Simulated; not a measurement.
**Is this BN structure a true minimum?**

The cell was relaxed from a distorted copy of a database structure.

All numbers below come from an electronic-structure code, DFT PBE, scalar-relativistic, plane waves, PAW. Plane waves to 420 eV, a k mesh through Γ of 12×12×12 on the computed 2-atom cell and Gaussian smearing (0.02 eV); no spin polarisation.

The cell below (2 atoms, space group F-43m (No. 216)) is relaxed within its symmetry.

```
CELL_PARAMETERS angstrom
0.00000 1.81234 1.81234
1.81234 0.00000 1.81234
1.81234 1.81234 0.00000
ATOMIC_POSITIONS crystal
B 0.25000 0.25000 0.25000
N 0.50000 0.50000 0.50000
```

For the test a repeat of it with 8 atoms (edges 2.56, 4.44, 4.44 Å) was strained at random (σ = 1.5 % a component), the atoms were moved at random (σ = 0.10 Å), and all was relaxed again on a coarse 6×4×4 mesh (in the run’s order of axes) with 0.10 eV smearing, with no symmetry imposed.

Task: Is the structure stable against such a distortion?

Result: It returns, within 1 meV/atom of the unmoved cell on that mesh and with the same symmetry when read at 0.1 Å. So it is stable against the distortions that fit this cell and that this random move excites. Modes that don't fit the cell aren't tested.

Wall times, where recorded: PBE single point (8 atoms), 5.1 s; PBE cell relaxation (2 runs, 2 to 8 atoms), 3.9 to 86 s each. They ran on one thread of Arm Neoverse N1. The times give a sense of scale, and aren't a controlled comparison. The hosts were shared, and the program was a development build.
